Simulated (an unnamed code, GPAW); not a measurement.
# A Cu chain with two O atoms in line: relaxation, then transmission at several levels

Aim: the conductance of a Cu chain with two O atoms in line after relaxation, and whether geometry, basis or functional moves it most.

Calculated with GPAW 26.7.0 and the unnamed code; unnamed-code plane waves; relaxation of the junction with the lead ends held; PAW set soft_1, in the first sound run; inputs show where later runs differ.

### Step 1. Starting point

The cell holds 14 atoms: 12 Cu and 2 O. Cell: a = 9.000 Å, b = 9.000 Å, c = 29.763 Å, α = 90.0°, β = 90.0°, γ = 90.0°. Regions: left lead, 6 atoms (6 Cu); channel, 2 atoms (2 O); right lead, 6 atoms (6 Cu). Vacuum lies along a and b. The structure is stacked along c, and the current runs across the ab planes.

### Step 2. Relaxing the atoms

Transmission follows bond lengths closely, so the atoms between the held lead ends are relaxed first, from a slightly shaken start that lets symmetry break.

The input, input.yaml:

```yaml
crystal:
  lattice:
    - [9.0, 0.0, 0.0]
    - [0.0, 9.0, 0.0]
    - [0.0, 0.0, 29.7628]
  atoms:
    - { symbol: Cu, position: [0.5, 0.5, 0.0386388377] }
    - { symbol: Cu, position: [0.5, 0.5, 0.1159165132] }
    - { symbol: Cu, position: [0.5, 0.5, 0.1931941887] }
    - { symbol: Cu, position: [0.5, 0.5, 0.2704718642] }
    - { symbol: Cu, position: [0.5023183992, 0.4967350861, 0.3461635091] }
    - { symbol: Cu, position: [0.4902500981, 0.4988225595, 0.4262847646] }
    - { symbol: O, position: [0.5001102421, 0.5017061468, 0.4805360096] }
    - { symbol: O, position: [0.4970595138, 0.5088409557, 0.5196114866] }
    - { symbol: Cu, position: [0.5012451769, 0.5091319361, 0.5748576219] }
    - { symbol: Cu, position: [0.5003809817, 0.4982937349, 0.6525876529] }
    - { symbol: Cu, position: [0.5, 0.5, 0.7295281358] }
    - { symbol: Cu, position: [0.5, 0.5, 0.8068058113] }
    - { symbol: Cu, position: [0.5, 0.5, 0.8840834868] }
    - { symbol: Cu, position: [0.5, 0.5, 0.9613611623] }
kpoints:
  mp_grid: { grid: [1, 1, 3] }
hamiltonian:
  xc: pbe
  pseudopotentials: { kind: paw, paw: { folder: soft_1 } }
scf:
  occupations: { method: fermi_dirac, width: 0.1 }
relax:
  f_tol: 0.03
  max_steps: 80
  constraints: [{ sites: [0, 1, 2, 3, 10, 11, 12, 13] }]
```

Command:

```console
> dft run input.yaml --threads 4 --pin off --max-ram 8192MiB --backend cpu --events-out ev --progress --plain --runs-dir out
```

Numbers of over 12 decimals in the logs are rounded to 6 here.

Output:

```text
Engine: dft, aarch64-unknown-linux-gnu
Pseudopotentials: kind: paw
Pseudopotential: Cu, paw, valence charge 19, recommended cutoff 420 eV (normal), soft_1/Cu.paw
Pseudopotential: O, paw, valence charge 6, recommended cutoff 420 eV (normal), soft_1/O.paw
Functional definition: PBE
  parameter kappa = 0.804
  parameter beta = 0.066725
  exchange = pbe_x(kappa = kappa, mu = beta*pi^2/3)
  correlation = pbe_c(beta = beta)
Crystal: 14 atoms, lattice volume = 2410.787 Å³
Basis set: ecut = 420 eV, 47047 PW (Γ), exchange–correlation on 128×128×400 points (8 copies of the dense FFT grid, shifted against one another)
Bands: 144, of which v1, the nominal top of the filled ones, is band 120 counted from 1 (119 counted from 0)
Symmetry: 1 space group operations
Space group: P1 (ITA 1), of the structure as read, at distance tolerance 1.3e-4 Å
k-points: 2 of 3 (time reversal used)
Non-local potential: Cu, projectors of the file, l = 0: 3, l = 1: 2, l = 2: 3, l = 3: 1
Non-local potential: O, projectors of the file, l = 0: 2, l = 1: 2, l = 2: 1
PAW form: soft (Blöchl's): semilocal exchange-correlation on the pseudo side does not see the compensation charge
PAW one-centre angular grid: Cu, 590 points (default); XC on 64 Gauss nodes
PAW one-centre angular grid: O, 110 points (default); XC on 64 Gauss nodes
Initial density: superposition of atomic densities (neutral atoms: chi_scale 0, normalization atom)
Initial wavefunctions: pseudopotential atomic-orbital guess
Functional: x = pbe(κ = 0.804, μ = 0.219515), c = pbe(β = 0.066725)
SCF iter   1: F=—  HF=-80612.555216 eV  |F-HF|=—  |Δ(HF+E_count)|=         —  Δρ=5.07e-2  dr2=4.26e1  ethr=3.10e-3  ⟨swp⟩=8.0  Hψ=1333  notcnv=0  defer=6
preconditioner: auto → LDOS  [metal: Δε(μ)=0.202 eV  Ē_g=4.722 eV  σ=0.100 eV  W_gap=0.46  n_scr=260 (ndim 8)  ℏωp=9.0 eV  f_vac=0.799  D(μ)=23.62/eV (n_scr^D=92)  β→1.0]
SCF iter   2: F=—  HF=-80614.705194 eV  |F-HF|=—  |Δ(HF+E_count)|=    2.15e0  Δρ=4.86e-2  dr2=4.24e1  ethr=3.10e-3  ⟨swp⟩=4.0  Hψ=769  notcnv=0  defer=14
SCF iter   3: F=—  HF=-80607.130291 eV  |F-HF|=—  |Δ(HF+E_count)|=    7.57e0  Δρ=1.92e-2  dr2=9.10e0  ethr=3.10e-3  ⟨swp⟩=3.0  Hψ=723  notcnv=0  defer=27
SCF iter   4: F=—  HF=-80607.394419 eV  |F-HF|=—  |Δ(HF+E_count)|=   2.64e-1  Δρ=1.55e-2  dr2=6.08e0  ethr=3.10e-3  ⟨swp⟩=3.0  Hψ=506  notcnv=0  defer=27
SCF iter   5: F=—  HF=-80607.169978 eV  |F-HF|=—  |Δ(HF+E_count)|=   2.24e-1  Δρ=7.84e-3  dr2=1.10e0  ethr=2.53e-3  ⟨swp⟩=2.5  Hψ=344  notcnv=0  defer=22
SCF iter   6: F=—  HF=-80607.082980 eV  |F-HF|=—  |Δ(HF+E_count)|=   8.70e-2  Δρ=3.71e-3  dr2=3.68e-1  ethr=4.57e-4  ⟨swp⟩=2.0  Hψ=304  notcnv=0  defer=22
SCF iter   7: F=—  HF=-80607.193855 eV  |F-HF|=—  |Δ(HF+E_count)|=   1.11e-1  Δρ=1.92e-3  dr2=6.54e-2  ethr=1.53e-4  ⟨swp⟩=2.0  Hψ=286  notcnv=0  defer=22
SCF iter   8: F=—  HF=-80607.213893 eV  |F-HF|=—  |Δ(HF+E_count)|=   2.00e-2  Δρ=8.17e-4  dr2=1.90e-2  ethr=2.73e-5  ⟨swp⟩=2.0  Hψ=489  notcnv=0  defer=22
SCF iter   9: F=—  HF=-80607.219430 eV  |F-HF|=—  |Δ(HF+E_count)|=   5.54e-3  Δρ=4.09e-4  dr2=5.96e-3  ethr=7.93e-6  ⟨swp⟩=1.0  Hψ=266  notcnv=0  defer=22
SCF iter  10: F=—  HF=-80607.224542 eV  |F-HF|=—  |Δ(HF+E_count)|=   5.11e-3  Δρ=2.79e-4  dr2=1.73e-3  ethr=2.48e-6  ⟨swp⟩=2.0  Hψ=299  notcnv=0  defer=22
SCF iter  11: F=—  HF=-80607.225099 eV  |F-HF|=—  |Δ(HF+E_count)|=   5.57e-4  Δρ=1.37e-4  dr2=4.65e-4  ethr=7.21e-7  ⟨swp⟩=2.5  Hψ=354  notcnv=0  defer=22
SCF iter  12: F=—  HF=-80607.225286 eV  |F-HF|=—  |Δ(HF+E_count)|=   1.87e-4  Δρ=1.10e-4  dr2=2.92e-4  ethr=1.94e-7  ⟨swp⟩=2.0  Hψ=304  notcnv=0  defer=22
SCF iter  13: F=—  HF=-80607.225380 eV  |F-HF|=—  |Δ(HF+E_count)|=   9.43e-5  Δρ=7.23e-5  dr2=1.05e-4  ethr=1.22e-7  ⟨swp⟩=2.0  Hψ=270  notcnv=0  defer=22
SCF iter  14: F=—  HF=-80607.225473 eV  |F-HF|=—  |Δ(HF+E_count)|=   9.29e-5  Δρ=5.46e-5  dr2=6.39e-5  ethr=4.37e-8  ⟨swp⟩=2.0  Hψ=387  notcnv=0  defer=22
SCF iter  15: F=—  HF=-80607.225474 eV  |F-HF|=—  |Δ(HF+E_count)|=   1.04e-6  Δρ=4.40e-5  dr2=4.31e-5  ethr=2.66e-8  ⟨swp⟩=2.0  Hψ=305  notcnv=0  defer=22
SCF iter  16: F=—  HF=-80607.225488 eV  |F-HF|=—  |Δ(HF+E_count)|=   1.42e-5  Δρ=3.86e-5  dr2=2.89e-5  ethr=1.79e-8  ⟨swp⟩=2.0  Hψ=270  notcnv=0  defer=22
SCF iter  17: F=-80607.225514 eV  HF=-80607.225510 eV  |F-HF|=3.31e-6  |Δ(HF+E_count)|=   2.19e-5  Δρ=2.58e-5  dr2=1.51e-5  ethr=9.37e-9  ⟨swp⟩=3.5  Hψ=769  notcnv=0
smearing: bands 119 to 120 share 2.152 electrons (they would hold 2.000 with every lower band full and every higher one empty; bands counted from 0; each is filled to between 0.5328 and 0.5417 of a full level; at each k-point the levels lie within 3.6e-3 eV, against a smearing width of 0.1000 eV). The entropy term TS of this state is 0.6760 eV
SCF 1 converged in 17 iterations: F = -80607.225514 eV  dr2 = 1.51e-5
  greatest PAW one-centre occupation: 1.000 electrons in one spin orbital (limit 2), on the Cu atom at site 10 (counted from 0), in its partial waves of l = 0
relax step   1: F+E_penalty+E_count = -80607.22551359 eV  Δ(F+E_penalty+E_count) = +0.000e0 eV  max|allowed force component| = 6.391e0 eV/Å  Δτ_max = 0.0000 Å  (17 SCF iters, dr2 threshold 2.25e-5 eV, accepted)
Initial density: handed on by an earlier stage of this run
Initial wavefunctions: those handed on with the density
iter 1 solved again at ethr=2.43e-3 eV; its pass at ethr=3.10e-3 eV (dr2=5.84e0 eV) is discarded
SCF iter   1: F=—  HF=-80608.219289 eV  |F-HF|=—  |Δ(HF+E_count)|=         —  Δρ=8.57e-3  dr2=5.86e0  ethr=2.43e-3  ⟨swp⟩=1.0  Hψ=1162  notcnv=0  defer=8
preconditioner: auto → LDOS  [insulator: Δε(μ)=0.227 eV  Ē_g=5.343 eV  σ=0.100 eV  W_gap=0.51  n_scr=260 (ndim 8)  ℏωp=9.0 eV  f_vac=0.808  D(μ)=21.78/eV (n_scr^D=84)  ε∞_Penn≈3.8  β→1.0]
SCF iter   2: F=—  HF=-80607.849045 eV  |F-HF|=—  |Δ(HF+E_count)|=   3.70e-1  Δρ=2.37e-3  dr2=7.55e-2  ethr=2.43e-3  ⟨swp⟩=2.0  Hψ=290  notcnv=0  defer=8
SCF iter   3: F=—  HF=-80608.101221 eV  |F-HF|=—  |Δ(HF+E_count)|=   2.52e-1  Δρ=2.87e-3  dr2=1.47e-1  ethr=3.15e-5  ⟨swp⟩=2.0  Hψ=598  notcnv=0  defer=22
SCF iter   4: F=—  HF=-80608.091184 eV  |F-HF|=—  |Δ(HF+E_count)|=   1.00e-2  Δρ=1.49e-3  dr2=4.18e-2  ethr=3.15e-5  ⟨swp⟩=2.0  Hψ=506  notcnv=0  defer=22
SCF iter   5: F=—  HF=-80608.089207 eV  |F-HF|=—  |Δ(HF+E_count)|=   1.98e-3  Δρ=5.17e-4  dr2=7.01e-3  ethr=1.74e-5  ⟨swp⟩=3.0  Hψ=408  notcnv=0  defer=22
SCF iter   6: F=—  HF=-80608.089795 eV  |F-HF|=—  |Δ(HF+E_count)|=   5.88e-4  Δρ=3.57e-4  dr2=3.86e-3  ethr=2.92e-6  ⟨swp⟩=2.0  Hψ=294  notcnv=0  defer=22
[...]
SCF 3 converged in 9 iterations: F = -80608.390088 eV  dr2 = 6.50e-5
  greatest PAW one-centre occupation: 1.000 electrons in one spin orbital (limit 2), on the Cu atom at site 3 (counted from 0), in its partial waves of l = 0
relax step   3: F+E_penalty+E_count = -80608.39008751 eV  Δ(F+E_penalty+E_count) = -2.990e-1 eV  max|allowed force component| = 4.434e-1 eV/Å  Δτ_max = 0.1180 Å  (9 SCF iters, dr2 threshold 1.00e-4 eV, accepted)
[... from here on, the SCF cycles and remarks between the steps are left out ...]
relax step   4: F+E_penalty+E_count = -80608.53264519 eV  Δ(F+E_penalty+E_count) = -1.426e-1 eV  max|allowed force component| = 4.400e-1 eV/Å  Δτ_max = 0.1933 Å  (14 SCF iters, dr2 threshold 1.23e-5 eV, accepted)
relax step   5: F+E_penalty+E_count = -80608.69440573 eV  Δ(F+E_penalty+E_count) = -1.618e-1 eV  max|allowed force component| = 4.872e-1 eV/Å  Δτ_max = 0.1951 Å  (15 SCF iters, dr2 threshold 1.21e-5 eV, accepted)
relax step   6: F+E_penalty+E_count = -80608.86523991 eV  Δ(F+E_penalty+E_count) = -1.708e-1 eV  max|allowed force component| = 6.239e-1 eV/Å  Δτ_max = 0.1950 Å  (12 SCF iters, dr2 threshold 1.00e-4 eV, accepted)
relax step   7: F+E_penalty+E_count = -80609.04890280 eV  Δ(F+E_penalty+E_count) = -1.837e-1 eV  max|allowed force component| = 7.753e-1 eV/Å  Δτ_max = 0.2000 Å  (12 SCF iters, dr2 threshold 1.00e-4 eV, accepted)
relax step   8: F+E_penalty+E_count = -80609.29457057 eV  Δ(F+E_penalty+E_count) = -2.457e-1 eV  max|allowed force component| = 8.016e-1 eV/Å  Δτ_max = 0.2000 Å  (11 SCF iters, dr2 threshold 1.00e-4 eV, accepted)
relax step   9: F+E_penalty+E_count = -80609.40749126 eV  Δ(F+E_penalty+E_count) = -1.129e-1 eV  max|allowed force component| = 1.029e0 eV/Å  Δτ_max = 0.1946 Å  (10 SCF iters, dr2 threshold 1.00e-4 eV, accepted)
relax step  10: F+E_penalty+E_count = -80609.51774368 eV  Δ(F+E_penalty+E_count) = -1.103e-1 eV  max|allowed force component| = 2.282e-1 eV/Å  Δτ_max = 0.2000 Å  (13 SCF iters, dr2 threshold 1.00e-4 eV, accepted)
relax step  11: F+E_penalty+E_count = -80609.52800406 eV  Δ(F+E_penalty+E_count) = -1.026e-2 eV  max|allowed force component| = 3.823e-2 eV/Å  Δτ_max = 0.1484 Å  (13 SCF iters, dr2 threshold 3.25e-6 eV, accepted)
SCF iter   1: F=—  HF=-80609.534625 eV  |F-HF|=—  |Δ(HF+E_count)|=         —  Δρ=1.93e-3  dr2=2.80e-2  ethr=1.69e-4  ⟨swp⟩=3.0  Hψ=678  notcnv=0  defer=23
preconditioner: auto → LDOS  [metal: Δε(μ)=0.282 eV  Ē_g=5.126 eV  σ=0.100 eV  W_gap=0.45  n_scr=260 (ndim 8)  ℏωp=9.0 eV  f_vac=0.806  D(μ)=15.82/eV (n_scr^D=58)  β→1.0]
SCF iter   2: F=—  HF=-80609.530720 eV  |F-HF|=—  |Δ(HF+E_count)|=   3.90e-3  Δρ=8.14e-4  dr2=9.44e-3  ethr=1.17e-5  ⟨swp⟩=2.0  Hψ=548  notcnv=0  defer=23
SCF iter   3: F=—  HF=-80609.529167 eV  |F-HF|=—  |Δ(HF+E_count)|=   1.55e-3  Δρ=4.01e-4  dr2=2.69e-3  ethr=3.93e-6  ⟨swp⟩=2.0  Hψ=465  notcnv=0  defer=23
SCF iter   4: F=—  HF=-80609.529073 eV  |F-HF|=—  |Δ(HF+E_count)|=   9.45e-5  Δρ=2.94e-4  dr2=1.48e-3  ethr=1.12e-6  ⟨swp⟩=2.0  Hψ=503  notcnv=0  defer=23
SCF iter   5: F=—  HF=-80609.529004 eV  |F-HF|=—  |Δ(HF+E_count)|=   6.89e-5  Δρ=1.67e-4  dr2=6.10e-4  ethr=6.19e-7  ⟨swp⟩=1.0  Hψ=265  notcnv=0  defer=23
SCF iter   6: F=—  HF=-80609.529065 eV  |F-HF|=—  |Δ(HF+E_count)|=   6.10e-5  Δρ=1.42e-4  dr2=4.42e-4  ethr=2.54e-7  ⟨swp⟩=1.0  Hψ=265  notcnv=0  defer=23
SCF iter   7: F=—  HF=-80609.529116 eV  |F-HF|=—  |Δ(HF+E_count)|=   5.16e-5  Δρ=9.82e-5  dr2=2.20e-4  ethr=1.84e-7  ⟨swp⟩=3.0  Hψ=427  notcnv=0  defer=23
SCF iter   8: F=—  HF=-80609.529179 eV  |F-HF|=—  |Δ(HF+E_count)|=   6.28e-5  Δρ=6.01e-5  dr2=8.10e-5  ethr=9.18e-8  ⟨swp⟩=2.0  Hψ=411  notcnv=0  defer=23
SCF iter   9: F=—  HF=-80609.529402 eV  |F-HF|=—  |Δ(HF+E_count)|=   2.23e-4  Δρ=2.70e-5  dr2=1.44e-5  ethr=3.37e-8  ⟨swp⟩=2.0  Hψ=407  notcnv=0  defer=23
SCF iter  10: F=—  HF=-80609.529417 eV  |F-HF|=—  |Δ(HF+E_count)|=   1.53e-5  Δρ=2.01e-5  dr2=8.33e-6  ethr=6.00e-9  ⟨swp⟩=2.0  Hψ=409  notcnv=0  defer=23
SCF iter  11: F=—  HF=-80609.529420 eV  |F-HF|=—  |Δ(HF+E_count)|=   3.35e-6  Δρ=1.15e-5  dr2=2.90e-6  ethr=3.47e-9  ⟨swp⟩=2.0  Hψ=407  notcnv=0  defer=23
SCF iter  12: F=—  HF=-80609.529423 eV  |F-HF|=—  |Δ(HF+E_count)|=   2.23e-6  Δρ=6.25e-6  dr2=1.01e-6  ethr=1.21e-9  ⟨swp⟩=2.0  Hψ=312  notcnv=0  defer=23
SCF iter  13: F=—  HF=-80609.529424 eV  |F-HF|=—  |Δ(HF+E_count)|=   1.56e-6  Δρ=4.78e-6  dr2=5.11e-7  ethr=4.21e-10  ⟨swp⟩=2.0  Hψ=355  notcnv=0  defer=23
SCF iter  14: F=—  HF=-80609.529425 eV  |F-HF|=—  |Δ(HF+E_count)|=   4.55e-7  Δρ=2.59e-6  dr2=1.53e-7  ethr=2.13e-10  ⟨swp⟩=2.0  Hψ=347  notcnv=0  defer=23
SCF iter  15: F=-80609.529425 eV  HF=-80609.529425 eV  |F-HF|=5.28e-8  |Δ(HF+E_count)|=   1.41e-7  Δρ=1.20e-6  dr2=2.93e-8  ethr=4.17e-11  ⟨swp⟩=4.0  Hψ=688  notcnv=0
SCF 12 converged in 15 iterations: F = -80609.529425 eV  dr2 = 2.93e-8
relax step  12: F+E_penalty+E_count = -80609.52942475 eV  Δ(F+E_penalty+E_count) = -1.421e-3 eV  max|allowed force component| = 1.983e-2 eV/Å  Δτ_max = 0.0666 Å  (15 SCF iters, accepted)
SCF converged after 15 iterations
Free energy (F): -80609.529425 eV
Harris-Foulkes:  -80609.529425 eV  (|F-HF|=5.28e-8)
Internal energy: -80608.956442 eV  (E = F + TS)
E sigma→0 (E₀):  -80609.242934 eV
Entropy (-TS):   -0.572982 eV (-40.927 meV/atom)
Fermi energy:    -3.844968 eV
--- Per-component energies (eV) ---
  E_band       = -8759.052489
  E_kinetic    = 3462.949498
  E_local      = -127672.776636  (includes V_loc(G=0)·N_el)
  E_nonlocal   = 10951.222556
  E_hartree    = 57465.970881
  E_xc         = -923.281828
  E_vxc        = -1185.136434  (∫ρ·V_xc dr)
  E_paw        = -22244.767301  (= ΣΔE_a)
  E_vpaw       = -9247.271755  (= ΣTr[D̂ρ^β])
  E_aug_tail   = 0.013197  (compensation charges beyond the density's cutoff)
  E_ewald      = -1648.286809
  E_smearing   = -0.572982  (= −TS)
  E_closure    = -0.000000  (closes the sum)
  Σ components = -80609.529425   (vs F -80609.529425, Δ=0.00e0)
--- Forces (eV/Å), atoms counted from 1 ---
  atom   1  Cu    -0.00338077     0.00261342     0.06916640
  atom   2  Cu     0.00517720    -0.00018771    -0.07432544
  atom   3  Cu     0.04982841    -0.01246985     0.10789811
  atom   4  Cu    -0.06144430     0.00411947     0.48642997
  atom   5  Cu     0.01491857    -0.00391063    -0.00306035
  atom   6  Cu    -0.01623424     0.00248894    -0.00135894
  atom   7  O      0.01347030     0.01837046     0.01983264
  atom   8  O     -0.00546659    -0.01860822    -0.01669022
  atom   9  Cu    -0.00771164     0.01255370     0.00220253
  atom  10  Cu     0.00642103    -0.01257036     0.00068707
  atom  11  Cu    -0.00138485     0.05854517    -0.48646563
  atom  12  Cu     0.00803737    -0.04907166    -0.11038938
  atom  13  Cu     0.00005855    -0.00526296     0.07571049
  atom  14  Cu    -0.00223617     0.00336920    -0.06966064
  max |Σ_I F_I| component: 5.29e-5 eV/Å
--- Relaxed structure (12 steps of the walk, 12 accepted, 0 SCFs on fresh bases) ---
  F+E_penalty+E_count = -80609.52942475 eV   max|allowed force component| = 1.983e-2 eV/Å
  atoms:
    - { symbol: Cu, position: [0.5, 0.5, 0.038639] }
    - { symbol: Cu, position: [0.5, 0.5, 0.115917] }
    - { symbol: Cu, position: [0.5, 0.5, 0.1931941887] }
    - { symbol: Cu, position: [0.5, 0.5, 0.2704718642] }
    - { symbol: Cu, position: [0.584823, 0.478353, 0.347640] }
    - { symbol: Cu, position: [0.503442, 0.484310, 0.422874] }
    - { symbol: O, position: [0.474396, 0.446409, 0.483582] }
    - { symbol: O, position: [0.535184, 0.533109, 0.515988] }
    - { symbol: Cu, position: [0.510576, 0.495114, 0.576872] }
    - { symbol: Cu, position: [0.515744, 0.414542, 0.652215] }
    - { symbol: Cu, position: [0.5, 0.5, 0.7295281358] }
    - { symbol: Cu, position: [0.5, 0.5, 0.8068058113] }
    - { symbol: Cu, position: [0.5, 0.5, 0.884083] }
    - { symbol: Cu, position: [0.5, 0.5, 0.9613611623] }
```

Elapsed: 7.8 min, on 4 threads of Arm Neoverse N1, shared host; peak memory 3 GiB; 31 min of CPU time.

This run has no spin polarisation, although Cu can carry a moment.

The steps of the relaxation:

| step | energy less that of the first step (eV) | largest force component (eV/Å) |
| --- | --- | --- |
| 1 | 0.0000 | 6.3911 |
| 2 | -0.8656 | 2.7677 |
| 3 | -1.1646 | 0.4434 |
| 4 | -1.3071 | 0.4400 |
| 5 | -1.4689 | 0.4872 |
| 6 | -1.6397 | 0.6239 |
| 7 | -1.8234 | 0.7753 |
| 8 | -2.0691 | 0.8016 |
| 9 | -2.1820 | 1.0290 |
| 10 | -2.2922 | 0.2282 |
| 11 | -2.3025 | 0.0382 |
| 12 | -2.3039 | 0.0198 |

The atoms that moved most (Å):

| atom | dx | dy | dz | length |
| --- | --- | --- | --- | --- |
| Cu10 | 0.138 | -0.754 | -0.011 | 0.766 |
| Cu5 | 0.743 | -0.165 | 0.044 | 0.762 |
| O7 | -0.231 | -0.498 | 0.091 | 0.556 |
| O8 | 0.343 | 0.218 | -0.108 | 0.421 |
| Cu6 | 0.119 | -0.131 | -0.102 | 0.204 |
| Cu9 | 0.084 | -0.126 | 0.060 | 0.163 |

Numbers from this step:

| Property | Result |
| --- | --- |
| free energy | -80609.5294 eV |
| smearing term TS | 0.5730 eV |
| symmetry operations | 1 |

The relaxation lowered the energy of the cell by 2.30 eV.

(Part 1 of 4 ends here.)

[Logs are printed without paths, hosts, clocks, repeated set-up lines and the standing remarks that a program may print on its own settings, such as how far it seeks lower states.]

[Hosts, paths, dates, database ids (printed as entryN), source tags and the programs' standing remarks are cut or masked in the printed files.]
